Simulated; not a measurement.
Method: DFT PBE, scalar-relativistic, plane waves, PAW. Cutoff 420 eV, Γ-centred meshes of about 0.25 Å⁻¹ or finer for metals and 0.3 Å⁻¹ for insulators (2π included), Gaussian smearing. No spin polarisation.

These are static total energies at zero pressure.

Compare these two cells of TeAu2S3, each relaxed at this level.

A.

Space group P-3m1 (No. 164). a = 3.887 Å, b = 3.887 Å, c = 9.185 Å, α = 90.00°, β = 90.00°, γ = 120.00°
| atom | site | symmetry | x | y | z |
| --- | --- | --- | --- | --- | --- |
| Te | 1a | -3m. | 0.0000 | 0.0000 | 0.0000 |
| S | 2d | 3m. | 0.3333 | 0.6667 | 0.1882 |
| S | 1b | -3m. | 0.0000 | 0.0000 | 0.5000 |
| Au | 2d | 3m. | 0.3333 | 0.6667 | 0.6552 |

B.

Space group Immm (No. 71). a = 3.858 Å, b = 5.546 Å, c = 11.243 Å, α = 90.00°, β = 90.00°, γ = 90.00°
| atom | site | symmetry | x | y | z |
| --- | --- | --- | --- | --- | --- |
| Te | 2d | mmm | 0.0000 | 0.5000 | 0.0000 |
| S | 2a | mmm | 0.0000 | 0.0000 | 0.0000 |
| S | 4i | mm2 | 0.0000 | 0.0000 | 0.6766 |
| Au | 4j | mm2 | 0.0000 | 0.5000 | 0.6649 |

Problem. Which form is favoured at zero pressure, and by what margin per atom?

Solution. B is lower, by 15 meV/atom. A has space group P-3m1 (No. 164), 20.0 Å³/atom and no gap on its mesh; B has space group Immm (No. 71), 20.0 Å³/atom and no gap. Even the lower one lies +0.19 eV/atom against the reference forms of the elements (uncorrected), so neither is stable at this level. In A, Te has 6 S at 2.83 Å; S on a site of symmetry 3m is surrounded by 3 Au at 2.67 Å and 3 Te at 2.83 Å; Au is surrounded by 6 S at 2.66–2.67 Å; 1 more site not described. In B, Te has 6 S at 2.77 Å; S on a site of symmetry mmm is surrounded by 4 Au at 2.68 Å and 2 Te at 2.77 Å; around Au lie 6 S at 2.63–2.78 Å; 1 more site not described. Both come from trial cells of a structure search, whose lowest cell (Pm, 24.6 Å³/atom) lies 121 meV/atom below the lower of the two.

The k mesh leaves some 4 meV/atom of noise in the energy of each metallic cell. Spin–orbit coupling, which can matter for Au and Te, is left out. Trial moments fell under 0.15 μB along the way in P-3m1 and Immm; another start might hold them. Cells relaxed within their symmetry can be saddle points. Some types were kept out of the candidates beforehand, so the set may lack a known form.

Wall times with 6 atoms in the input, where recorded: PBE single point (4 runs), 15 to 56 s each; PBE cell relaxation (3 runs), 2.3 to 10 min each. They ran on one thread of Arm Neoverse V1. Launch command: `dft run input.yaml --threads 1 --pin off --max-ram 2560MiB --backend cpu --events-out ev --progress --plain --runs-dir out`. The times give a sense of scale, and aren't a controlled comparison. The hosts were shared, and the program was a development build.
